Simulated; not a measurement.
**Trial structures of ZnPd₄F₃: starts and ends**

Level of theory: DFT PBE, scalar-relativistic, plane waves, PAW. All cells share a 420 eV cutoff and Γ-centred k meshes spaced about 0.3 Å⁻¹ or finer (0.25 for metals, 2π included). Collinear spin in cells that started with moments and kept them past the coarse steps, no spin elsewhere.

Each guess was relaxed in cell and atoms at zero pressure, within the symmetry of its start. All energies are static (0 K, no zero-point motion). Coordination counts F atoms around Pd and Zn (those within 1.25 times the shortest such distance or 1.15 times the sum of covalent radii; a plus sign parts nearer from farther groups; the shortest distance is added where it is long for a bond; a slash parts the counts of unlike sites).

| guess | made from | start group | V start (Å³/atom) | end group | V end (Å³/atom) | coordination at the end | gap on mesh (eV) | largest moment (μB) | E over the lowest end (meV/atom) |
| --- | --- | --- | --- | --- | --- | --- | --- | --- | --- |
| 1 | random cell | P3m1 | 16.6 | P3m1 | 14.1 | Zn 3, Pd 3 from 2.4 Å/6 from 2.4 Å/6 from 3.2 Å/12 from 3.7 Å | 0 | 0.7 | 61 |
| 2 | NaCu3O4 type | Cmmm | 14.6 | Cmmm | 15.0 | Zn 8 from 3.5 Å, Pd 3 | 0 | - | 0 |
| 3 | EuCu4P3 type | P4/mmm | 11.5 | P4/mmm | 14.2 | Zn 2+8 from 2.8 Å, Pd 2+2 | 0 | - | 63 |
| 4 | random cell | Cmmm | 13.2 | P4/mmm | 15.2 | Zn 4, Pd 3 from 2.4 Å | 0 | - | 105 |
| 5 | Ti3MoAs4 type | P-3m1 | 12.0 | ? | ? | ? | ? | ? | ? |
| 6 | random cell | P6/mmm | 15.9 | P6/mmm | 14.5 | Zn 6 from 2.7 Å, Pd 2/12 from 3.5 Å | 0 | - | 74 |

Guess 5 as it starts:

Space group P-3m1 (No. 164). a = 3.115 Å, b = 3.115 Å, c = 11.460 Å, α = 90.00°, β = 90.00°, γ = 120.00°
```csv
atom,site,symmetry,x,y,z
Zn,1a,-3m.,0.0000,0.0000,0.0000
Pd,2d,3m.,0.3333,0.6667,0.8739
Pd,2d,3m.,0.3333,0.6667,0.3764
F,1b,-3m.,0.0000,0.0000,0.5000
F,2c,3m.,0.0000,0.0000,0.2529
```

Question: Predict the end of this guess and its energy over the lowest end.

Answer: It ends in space group P-3m1 (No. 164), with a = 2.859 Å, c = 15.116 Å, 13.4 Å³/atom and no gap, with moments up to 0.8 μB. It lies 44 meV/atom over the lowest end, above guess 2 and below guess 1. Counting F atoms around Pd and Zn, this end has Zn 2+12 from 3.8 Å, Pd 3 from 2.5 Å/6 from 2.5 Å and the lowest (guess 2) has Zn 8 from 3.5 Å, Pd 3.

```
CELL_PARAMETERS angstrom
2.85881 0.00000 0.00000
-1.42940 2.47580 0.00000
0.00000 0.00000 15.11598
ATOMIC_POSITIONS crystal
Zn 0.00000 0.00000 0.00000
Pd 0.33333 0.66667 0.86825
Pd 0.33333 0.66667 0.37785
Pd 0.66667 0.33333 0.13175
Pd 0.66667 0.33333 0.62215
F 0.00000 0.00000 0.50000
F 0.00000 0.00000 0.25445
F 0.00000 0.00000 0.74555
```

The zero of energy is the elements' standard structures at the same level (F₂ as a molecule); no fitted shifts are applied.

Question: Is the lowest end bound against the elements?

Answer: Yes: its formation energy is −0.50 eV/atom. It lies below the elements, which doesn't yet make it stable against other compounds or structures.

The k mesh leaves some 4 meV/atom of noise in the energy of each metallic cell. In Cmmm, P4/mmm at 14.2 Å³/atom, P6/mmm, P4/mmm at 15.2 Å³/atom an odd number of electrons in the primitive cell allows no gap without spin; a larger cell or a magnetic state could open one. A magnetic state wasn't ruled out in cells without spin, among them P4/mmm at 15.2 Å³/atom. The magnetic state reached may not be the lowest. Cells relaxed within their symmetry can be saddle points. A lower structure may well exist outside this small set. Some types were kept out of the candidates beforehand, so the set may lack a known form.

Run times: 12 of the runs behind this (PBE cell relaxation; inputs of 8 atoms) took 53 s to 4.6 min of wall time each (median 85 s), on one thread of Intel Xeon 6975P-C (Granite Rapids). Launch command: `dft run input.yaml --threads 1 --pin off --max-ram 2560MiB --backend cpu --events-out ev --progress --plain --runs-dir out`. The hosts were shared with other jobs. The program was a development build.
